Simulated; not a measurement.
Kick test of a cell of PrBr3

The cell was found from a structure generator's guess, not taken from experiment.

Computed with an electronic-structure code, DFT PBE, scalar-relativistic, plane waves, PAW, and for the lanthanide a 4f-in-core norm-conserving potential. Plane waves to 660 eV, a k mesh through Γ of 6×6×6 on the computed 4-atom cell and Gaussian smearing (0.02 eV); no spin polarisation.

The cell below (4 atoms, space group R32 (No. 155)) is relaxed within its symmetry.

```xyz
4
Lattice="3.4755 2.0066 3.7090 -3.4755 2.0066 3.7090 0.0000 -4.0131 3.7090" Properties=species:S:1:pos:R:3 pbc="T T T"
Pr    0.0000    0.0000    0.0000
Br    1.1881   -2.0578    5.5635
Br    1.1881    2.0578    5.5635
Br   -2.3761    0.0000    5.5635
```

For the test a repeat of it with 8 atoms (edges 5.46, 5.46, 10.93 Å) was strained at random (σ = 1.5 % a component), the atoms were moved at random (σ = 0.05 Å), and all was relaxed again on a coarse 4×4×2 mesh (in the run’s order of axes) with 0.10 eV smearing, with no symmetry imposed.

**Question.** Does it come back?

**Answer.** It returns, within 1 meV/atom of the unmoved cell on that mesh and with the same symmetry when read at 0.1 Å (C2 at 0.01 Å, so small strains and shifts remain). No instability shows in this cell; modes of other wave vectors, which need another repeat, aren't tested. Another cell of PrBr3 relaxed alike, in Cc, lies 47 meV/atom lower, so this cell isn't the stable form at this level.

The lanthanide is trivalent by construction, without f bands, f moments or other valences.

Wall time of the runs, where recorded: PBE single point (8 atoms), 24 s; PBE cell relaxation (3 runs, 4 to 8 atoms), 63 s to 3 min each. They ran on one thread of Intel Xeon at 2.7 GHz. Launch command: `dft run input.yaml --threads 1 --pin off --max-ram 2560MiB --backend cpu --events-out ev --progress --plain --runs-dir out`. The times give a sense of scale, and aren't a controlled comparison. The hosts were shared, and the program was a development build.
